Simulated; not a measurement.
Computed with an electronic-structure code, DFT PBE, scalar-relativistic, plane waves, PAW. Settings: cutoff 420 eV, Γ-centred meshes spaced at most about 0.3 Å⁻¹, and about 0.25 Å⁻¹ or finer for metals (2π included), Gaussian smearing. No spin polarisation.

Each guess is relaxed in cell and atoms at zero pressure, on a coarse mesh first where it starts far from rest and then on a converged one. The steps can't lower the symmetry of the start, but it can rise. Energies are static (0 K, no zero-point motion).

Two unrelaxed guesses for Sn3PN:

A.

```cif
data_structure
_symmetry_space_group_name_H-M 'Pm-3m'
_symmetry_Int_Tables_number 221
_cell_length_a 4.6942
_cell_length_b 4.6942
_cell_length_c 4.6942
_cell_angle_alpha 90.000
_cell_angle_beta 90.000
_cell_angle_gamma 90.000
_cell_volume 103.44
loop_
_atom_site_label
_atom_site_type_symbol
_atom_site_symmetry_multiplicity
_atom_site_Wyckoff_symbol
_atom_site_fract_x
_atom_site_fract_y
_atom_site_fract_z
_atom_site_occupancy
Sn1 Sn 3 c 0.00000 0.50000 0.50000 1
P1 P 1 a 0.00000 0.00000 0.00000 1
N1 N 1 b 0.50000 0.50000 0.50000 1
```

B.

```cif
data_structure
_symmetry_space_group_name_H-M 'I-4m2'
_symmetry_Int_Tables_number 119
_cell_length_a 4.4218
_cell_length_b 4.4218
_cell_length_c 10.9527
_cell_angle_alpha 90.000
_cell_angle_beta 90.000
_cell_angle_gamma 90.000
_cell_volume 214.15
loop_
_atom_site_label
_atom_site_type_symbol
_atom_site_symmetry_multiplicity
_atom_site_Wyckoff_symbol
_atom_site_fract_x
_atom_site_fract_y
_atom_site_fract_z
_atom_site_occupancy
Sn1 Sn 4 e 0.50000 0.50000 0.11952 1
Sn2 Sn 2 c 0.00000 0.50000 0.25000 1
P1 P 2 d 0.50000 0.00000 0.25000 1
N1 N 2 a 0.00000 0.00000 0.00000 1
```

Question: Where do they end, and which end is lower?

Answer: A ends lower, by 218 meV/atom. A: Pm-3m at 20.7 Å³/atom → Pm-3m (antiperovskite type) at 22.0 Å³/atom; B: I-4m2 at 21.4 Å³/atom → I-4m2 at 22.4 Å³/atom. Counting N or P atoms around Sn (for each partner element, those within 1.25 times its shortest distance or 1.15 times the sum of covalent radii, where it is the nearest in units of that sum or under 1.3; the shortest distance is added where it exceeds 1.18 times the sum of covalent radii; a slash parts the counts of unlike sites), the end of A has Sn 2 and the end of B has Sn 4/4 from 2.9 Å. End of A. Conventional cell: a = 4.793 Å. Sn has 2 N at 2.40 Å, 4 P at 3.39 Å and 8 Sn at 3.39 Å; P is surrounded by 12 Sn at 3.39 Å; N is surrounded by 6 Sn at 2.40 Å. End of B. Conventional cell: a = 3.589 Å, c = 17.368 Å. Sn on a site of symmetry 2mm has 1 Sn at 2.83 Å, 4 N at 2.90 Å, 2 P at 3.43 Å and 6 Sn at 3.43–3.59 Å; P is surrounded by 4 Sn at 2.54 Å and 4 Sn at 3.43 Å; N has 8 Sn at 2.90 Å and 4 N at 3.59 Å; 1 more site not described.

Ends held by symmetry can be saddle points. Neither end is the lowest form computed: that has space group Amm2 (No. 38) and lies 189 meV/atom below the better end. Even the lowest of the cells shown lies +0.61 eV/atom against the elements. Some types were kept out of the candidates beforehand, so the set may lack a known form.
